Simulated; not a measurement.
AsS2: convergence with ecutrho ratio

Input of the first run (ecutrho ratio 4); the others differ in this setting and in those tied to it:

The input input.yaml:

```yaml
crystal:
  lattice:
    - [-1.63668735, 2.26987237, 4.88703697]
    - [1.63668735, -2.26987237, 4.88703697]
    - [1.63668735, 2.26987237, -4.88703697]
  atoms:
    - { symbol: As, position: [0.00547, -0.01679, -0.009724] }
    - { symbol: S, position: [0.656685, 0.650168, -0.020117] }
    - { symbol: S, position: [0.333148, 0.325842, -0.008241] }
hamiltonian:
  xc: pbe
  pseudopotentials: { kind: paw }
kpoints:
  mp_grid: { grid: [5, 6, 7] }
scf:
  occupations: { method: gaussian, width: 0.1 }
output:
  forces: true
  stress: true
  eigenvalues: true
basis:
  ecutrho_ratio: 4
```

Potentials or basis: built-in PAW.

Command:

```bash
$ dft run input.yaml --threads 2 --pin off --max-ram 5632MiB --backend cpu --events-out ev --progress --plain --runs-dir out
```

The cell isn't the ideal one: atoms moved at random, drawn with an rms of 0.05 Å.

The cell was built by a generator and needn't be a form met in nature.

Hardware: 2 threads of Arm Neoverse V2 (shared host).

```csv
ecutrho ratio,"energy less the tightest run, at zero smearing (meV/atom)",SCF cycles,CPU time (s),peak memory (GiB)
4,0.00,7,10,0.42
5,0.00,7,10,0.43
6,0.00,7,10,0.44
8,0.00,7,10,0.47
10,0.00,7,10,0.49
12,0.00,7,11,0.53
```

Against the tightest run, the energy stays within 1 meV/atom from 4 on. The tightest run that finished is the yardstick and may itself not be fully converged.
